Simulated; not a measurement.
input.yaml

```yaml
crystal:
  lattice:
    - [-1.414959759, 1.414959759, 1.414959759]
    - [1.414959759, -1.414959759, 1.414959759]
    - [1.414959759, 1.414959759, -1.414959759]
  atoms:
    - { symbol: Cr, position: [0.0, 0.0, 0.0] }
hamiltonian:
  xc: r2scan
  pseudopotentials:
    kind: paw
    paw:
      Cr: "pseudopotentials/Cr.paw"
basis:
  ecutwfc: 500
  fft_grid_basis: typed
kpoints:
  mp_grid: { grid: [15, 15, 15], shift: [0, 0, 0] }
magnetization:
  spin_polarized: false
scf:
  occupations: { method: gaussian, width: 1.0 }
  lower_state_search: "off"
output:
  stress: true
  write_density: true
  write_potential: true
  elf: true
  volumetric_format: npy
```

Output

```
Engine: dft, aarch64-unknown-linux-gnu
Pseudopotentials: kind: paw
Pseudopotential: Cr, paw, valence charge 14, recommended cutoff 500 eV (meta_gga) 
Functional definition: r2SCAN
  parameter k0 = 0.174
  parameter k1 = 0.065
  parameter a1 = 4.9479
  exchange = r2scan_x(k0 = k0, k1 = k1, a1 = a1)
  correlation = r2scan_c
Crystal: 1 atoms, lattice volume = 11.332 Å³
Basis set: ecut = 500 eV, 321 PW (Γ), exchange–correlation on 72×72×72 points (64 copies of the dense FFT grid, shifted against one another)
Bands: 11, of which v1, the nominal top of the filled ones, is band 7 counted from 1 (6 counted from 0)
Symmetry: 48 space group operations
Space group: Im-3m (ITA 229), of the structure as read, at distance tolerance 2.2e-5 Å
k-points: 120 of 3375
Non-local potential: Cr, projectors of the file, l = 0: 3, l = 1: 2, l = 2: 3, l = 3: 1
PAW form: soft (Blöchl's): semilocal exchange-correlation on the pseudo side does not see the compensation charge
PAW frozen core: Cr, regenerated for the run's functional (the file was generated under x = pbe(κ = 0.804, μ = 0.2195149727645171), c = pbe(β = 0.06672455060314922))
PAW one-centre angular grid: Cr, 590 points (default); XC on 160 Gauss nodes
Initial density: superposition of atomic densities (neutral atoms: chi_scale 0, normalization atom), corrected by the library's trained network
Initial wavefunctions: pseudopotential atomic-orbital guess
Functional: x = r2scan, c = r2scan; τ floored in thin density (d = 2e-4 eV/Å³)
SCF iter   1: F=-3382.634803 eV  HF=-3382.641001 eV  |F-HF|=6.20e-3  |Δ(HF+E_count)|=         —  Δρ=9.32e-3  dr2=6.39e-3  dr2_τ=9.96e-3  ethr=1.77e-3  ⟨swp⟩=2.5  Hψ=5557  notcnv=0
SCF iter   2: F=-3382.639392 eV  HF=-3382.641605 eV  |F-HF|=2.21e-3  |Δ(HF+E_count)|=   6.04e-4  Δρ=7.01e-3  dr2=3.57e-3  dr2_τ=2.78e-4  ethr=4.56e-5  ⟨swp⟩=2.4  Hψ=3250  notcnv=0
SCF iter   3: F=-3382.641073 eV  HF=-3382.640886 eV  |F-HF|=1.87e-4  |Δ(HF+E_count)|=   7.19e-4  Δρ=1.68e-3  dr2=6.73e-5  dr2_τ=1.19e-4  ethr=2.55e-5  ⟨swp⟩=2.6  Hψ=1980  notcnv=0
SCF iter   4: F=-3382.641083 eV  HF=-3382.641083 eV  |F-HF|=1.03e-7  |Δ(HF+E_count)|=   1.98e-4  Δρ=1.20e-4  dr2=7.75e-7  dr2_τ=5.25e-7  ethr=4.81e-7  ⟨swp⟩=3.0  Hψ=2580  notcnv=0
iter 5 did not close the SCF: its close was put off for the readings that it lacked (scf_convergence_deferred on its scf_iter line)
SCF iter   5: F=-3382.641084 eV  HF=-3382.641084 eV  |F-HF|=1.10e-8  |Δ(HF+E_count)|=   4.11e-7  Δρ=2.94e-5  dr2=5.04e-8  dr2_τ=1.13e-8  ethr=5.54e-9  ⟨swp⟩=3.0  Hψ=2545  notcnv=0
SCF iter   6: F=-3382.641084 eV  HF=-3382.641084 eV  |F-HF|=2.01e-10  |Δ(HF+E_count)|=   2.95e-8  Δρ=2.27e-6  dr2=1.28e-10  dr2_τ=6.52e-11  ethr=3.60e-10  ⟨swp⟩=4.6  Hψ=7478  notcnv=0
SCF 1 converged in 6 iterations: F = -3382.641084 eV  dr2 = 1.28e-10
SCF converged after 6 iterations
Free energy (F): -3382.641084 eV
Harris-Foulkes:  -3382.641084 eV  (|F-HF|=2.01e-10)
Internal energy: -3382.182668 eV  (E = F + TS)
E sigma→0 (E₀):  -3382.411876 eV
Entropy (-TS):   -0.458416 eV (-458.416 meV/atom)
Fermi energy:    19.711244 eV
--- Per-component energies (eV) ---
  E_band       = -155.135204
  E_kinetic    = 344.416223
  E_local      = -1156.934254  (includes V_loc(G=0)·N_el)
  E_nonlocal   = 79.017945
  E_hartree    = 506.921008
  E_xc         = -138.202169
  E_vxc        = -201.129744  (∫ρ·V_xc dr)
  E_paw        = -1202.392274  (= ΣΔE_a)
  E_vpaw       = -247.039004  (= ΣTr[D̂ρ^β])
  E_aug_tail   = 0.000233  (compensation charges beyond the density's cutoff)
  E_vtau       = 12.691690  (kinetic-family band-sum trace: ∫τ·v_τ [+ j·A + Jᵃ·Aᵃ] dr)
  E_ewald      = -1814.737053
  E_core_change = -0.272327  (= ΣΔE_core)
  E_smearing   = -0.458416  (= −TS)
  E_closure    = 0.000000  (closes the sum)
  Σ components = -3382.641084   (vs F -3382.641084, Δ=0.00e0)
--- Stress (GPa, compression-positive) ---
        3.378997      -0.000000       0.000000
        0.000000       3.378997       0.000000
        0.000000      -0.000000       3.378997
  P = ⅓ Tr σ = 3.3790 GPa (33.790 kbar)
--- Band table (eV; the first three rows and the last of 120) ---
  k-point 0: bands = ["-54.9052", "-24.3972", "-24.3972", "-24.3972", "11.3014", "18.8572", "18.8572", "18.8572", "21.2793", "21.2793", "43.0930"]
  k-point 1: bands = ["-54.8953", "-24.4436", "-24.4113", "-24.3976", "11.5094", "18.7750", "18.8420", "18.9986", "21.1858", "21.2848", "42.5808"]
  k-point 2: bands = ["-54.8672", "-24.5735", "-24.4510", "-24.3985", "12.1074", "18.5479", "18.7680", "19.4092", "20.9880", "21.3050", "41.2063"]
  k-point 119: bands = ["-54.5174", "-25.0974", "-25.0886", "-25.0886", "15.3265", "15.3300", "22.2991", "22.2991", "22.3954", "30.4906", "31.2413"]
```

Launched by

```sh
dft run input.yaml --threads 2 --pin off --max-ram 5120MiB --backend cpu --events-out ev --progress --plain --runs-dir out
```

On 2 threads of Arm Neoverse V1 (shared host) this took about 1.7 s of wall time and 3.1 s of CPU time, with 0.3 GiB at the peak.
